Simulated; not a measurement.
# Al: the change of pressure and energy above lowest point with volume per atom

Results calculated with a development build, not measured. Equation of state of a cubic crystal from periodic Kohn-Sham density functional theory without spin; pressure of the converged LAPW basis.

Cell of the first row (space group Fm-3m, No. 225):
```
cell vectors (Å)
   0.0000     1.9648     1.9648
   1.9648     0.0000     1.9648
   1.9648     1.9648     0.0000
atoms (fractions of the cell vectors)
Al  0.00000  0.00000  0.00000
```

Settings of every row: formula Al; structure type fcc; functional r2SCAN; spin treatment none; k mesh 14x14x14; occupation method fermi-dirac; occupation width 0.1 eV; datasets all-electron LAPW; dirac inner shells no; nucleus point.

Limits: modest k-mesh, values are not fully converged in k.

| row | volume per atom (Å³) | pressure (GPa) | energy above lowest point (meV/atom) |
| --- | --- | --- | --- |
| 1 | 15.171 | 4.847 | 9.58 |
| 2 | 15.665 | 1.451 | 0 |
| 3 | 16.16 | ? | ? |
| 4 | 16.655 | -3.798 | 8.18 |
| 5 | 17.15 | -5.803 | 23.12 |

Question: what pressure and energy above lowest point should row 3 give?

Worked fit of pressure. Take u = (V_r/V)^(2/3) − 1 with V_r = 16.16 Å³ an atom, which is twice the finite (Eulerian) strain; such expansions in the strain, on which the Birch-Murnaghan equation of state is built, carry the rest volume and the bulk modulus. The shown rows have u = 0.043, 0.02096, -0.01991, -0.03886. Least squares give pressure = −1.4062 + 128.377 × u + 394.63 × u² GPa; a straight line predicts inner rows, each left out in turn, worse (root mean square 0.38 against 0.019 GPa). The rows lie off it by 0.003, -0.007, 0.008, -0.004 (root mean square 0.0059 GPa). The pressure vanishes at u = 0.0106, or V = 15.91 Å³ an atom, and there the bulk modulus at fixed shape and fractions is B = −V dP/dV = (2/3)(1 + u) dP/du = 92.1 GPa. The withheld row has u = 0, so the fit gives −1.4062 + 128.377 × (0) + 394.63 × (0)² = -1.406 GPa.

The calculation gave -1.4 GPa. The fit lies 0.006 GPa (0.056 % of the column's range) below it; its largest miss of a shown row is 0.008 GPa.

Worked fit of energy above lowest point. Take u = (V_r/V)^(2/3) − 1 with V_r = 16.16 Å³ an atom, which is twice the finite (Eulerian) strain; such expansions in the strain, on which the Birch-Murnaghan equation of state is built, carry the rest volume and the bulk modulus. The shown rows have u = 0.043, 0.02096, -0.01991, -0.03886. Least squares give energy above lowest point = 0.027 − 207.49 × u + 9976.4 × u² meV/atom; a straight line predicts inner rows, each left out in turn, worse (root mean square 9.7 against 0.16 meV/atom). The rows lie off it by 0.03, -0.06, 0.07, -0.04 (root mean square 0.052 meV/atom). Its lowest point lies at u = 0.0104, or V = 15.91 Å³ an atom, and the curvature there gives the bulk modulus at fixed shape and fractions, B = (4/9)(1 + u)² E″(u)/V = 91.2 GPa. The withheld row has u = 0, so the fit gives 0.027 − 207.49 × (0) + 9976.4 × (0)² = 0.03 meV/atom.

The calculation gave 0.05 meV/atom. The fit lies 0.02 meV/atom (40 % of the value, 0.087 % of the column's range) below it; its largest miss of a shown row is 0.07 meV/atom.
